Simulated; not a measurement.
Zn$_{2}$H, a cell with some sites substituted

```yaml
crystal:
  lattice:
    - [10.63692, -0.01774, -0.01137]
    - [-0.00520, 3.20555, -0.00518]
    - [-1.16997, -0.00903, 6.50733]
  atoms:
    - { symbol: H, position: [0.09734, 0.24472, 0.37890] }
    - { symbol: H, position: [0.90469, 0.74933, 0.61117] }
    - { symbol: H, position: [0.60609, 0.21004, 0.63437] }
    - { symbol: H, position: [0.39714, 0.74611, 0.34694] }
    - { symbol: Zn, position: [0.52819, 0.22513, 0.36611] }
    - { symbol: Zn, position: [0.47969, 0.78557, 0.65214] }
    - { symbol: Zn, position: [0.91077, 0.25632, 0.79606] }
    - { symbol: Zn, position: [0.08180, 0.76229, 0.20593] }
    - { symbol: Zn, position: [0.91750, 0.20475, 0.41841] }
    - { symbol: Zn, position: [0.09132, 0.73955, 0.59849] }
    - { symbol: Zn, position: [0.28603, 0.28234, 0.47332] }
    - { symbol: Zn, position: [0.72474, 0.71957, 0.54546] }
```

The numbers come from plane-wave PAW DFT: r2SCAN, no spin polarisation, 500 eV, 2×6×3 (shifted by 0.5, 0, 0 steps) k points, fermi-dirac occupations (width 0.1 eV). Nothing was relaxed.

Task: How is the charge shared?

Result: Bader charges in e: Zn +0.12 to +0.30, H -0.41 to -0.37. In the mean Zn gives up most and H takes most.

Task: Is it stable against the elements?

Result: 0.71 eV an atom against the elements' usual phases (free molecules for gases, crystals otherwise, with no correction for O₂ or N₂), so at this geometry it isn't bound against them. Relaxing would lower it.

Task: Is there a gap?

Result: It is a metal, with about 3 states/eV a cell as the mean within 0.25 eV of the Fermi level.

Task: Which atom feels the largest force, and which way?

Result: The largest is on Zn9: 1.24 eV/Å, components (-0.57, 0.13, -1.10). It makes 124° with the line to a nearest neighbour, H2 at 1.96 Å.

Origin: a cell with some sites substituted, so it need not be a known compound. Caveats: the k mesh is coarse if the cell is a metal.

The run behind this (12 atoms in its input) took 3.3 min (wall time) on 2 threads (processor not recorded). The program was a development build.
